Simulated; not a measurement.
## GeSe2: from a first guess to the relaxed fluorite type

First guess:

```
CELL_PARAMETERS angstrom
0.00000 2.80711 2.80711
2.80711 0.00000 2.80711
2.80711 2.80711 0.00000
ATOMIC_POSITIONS crystal
Ge 0.00000 0.00000 0.00000
Se 0.25000 0.25000 0.25000
Se 0.75000 0.75000 0.75000
```

Level of theory: DFT, PBE, PAW with the program's default frozen-core files, scalar-relativistic.

Cell and atoms relax within the symmetry of the start on a 13×13×13 k mesh with 0.05 eV Fermi–Dirac smearing.

The start is built from a prototype, known or not as a phase of this compound; the cutoff is 420 eV.

Problem. What is the pressure of the first guess?

Solution. 70.6 GPa.

Problem. What does it relax to?

Solution. a = 6.598 Å, b = 6.598 Å, c = 6.598 Å, α = 90.00°, β = 90.00°, γ = 90.00° (conventional cell), 23.94 Å³ per atom:
```xyz
3
Lattice="0.0000 3.2990 3.2990 3.2990 0.0000 3.2990 3.2990 3.2990 0.0000" Properties=species:S:1:pos:R:3 pbc="T T T"
Ge    0.0000    0.0000    0.0000
Se    1.6495    1.6495    1.6495
Se    4.9485    4.9485    4.9485
```

Problem. How much energy does the relaxation release?

Solution. 1313 meV/atom.

The run behind this (3 atoms in its input) took 66 s (wall time) on one thread (processor not recorded). The program was a development build.
